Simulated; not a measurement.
**What a trial cell of Zn3Sb2 relaxes into**

The calculation used DFT PBE, scalar-relativistic, plane waves, PAW. Cutoff 420 eV, Γ-centred k mesh, Gaussian smearing, no spin polarisation in the final step.

Zn3Sb2 was placed on the anti-tetradymite structure type (R-3m, No. 166), with Sb in place of Bi, Zn in place of Te, at a guessed volume.

```
CELL_PARAMETERS angstrom
1.83578 1.05989 8.50978
-1.83578 1.05989 8.50978
0.00000 -2.11978 8.50978
ATOMIC_POSITIONS crystal
Zn 0.00000 0.00000 0.00000
Zn 0.20950 0.20950 0.20950
Zn 0.79050 0.79050 0.79050
Sb 0.40000 0.40000 0.40000
Sb 0.60000 0.60000 0.60000
```

Steps on the 6×6×6 mesh (5 atoms). 5 of 6 steps are shown, and the free energy counts from the last. Trial steps that were taken back and renewals of the plane-wave basis can be among the rows.

```tsv
step	ΔF (meV/atom)	V (Å³/atom)	P (GPa)	largest force component (eV/Å)
1	207.3	19.87	12.31	1.901
2	34.1	22.03	1.09	0.614
3	6.8	21.45	1.33	0.071
4	1.3	21.78	0.28	0.041
6	0.0	21.86	0.09	0.020
```

A final relaxation ran on a 12×12×12 mesh. The relaxed crystal, R-3m (No. 166):

```
Zn Sb
1.0
     2.02022    1.16638    7.71600
    -2.02022    1.16638    7.71600
     0.00000   -2.33275    7.71600
Zn Sb
3 2
Direct
  0.00000 0.00000 0.00000
  0.19416 0.19416 0.19416
  0.80584 0.80584 0.80584
  0.40550 0.40550 0.40550
  0.59450 0.59450 0.59450
```

```json
{
 "Volume per atom": "21.82 Å³",
 "Density": "6.69 g/cm³",
 "Energy over the elements": "0.13 eV/atom",
 "Gap on the 12×12×12 mesh": "0 eV (a metal)"
}
```

Formation energies are uncorrected and refer to the elements' standard structures at the same level.

The final run used a 12×12×12 mesh on its 5-atom cell and 0.10 eV smearing. The k mesh leaves about 4 meV/atom of noise in metals. Spin–orbit coupling is left out.

A structure relaxed within its symmetry needn't be a true minimum.

Cost: 3 runs of about 7.2 core-minutes in all, on Arm Neoverse V2 (shared hosts).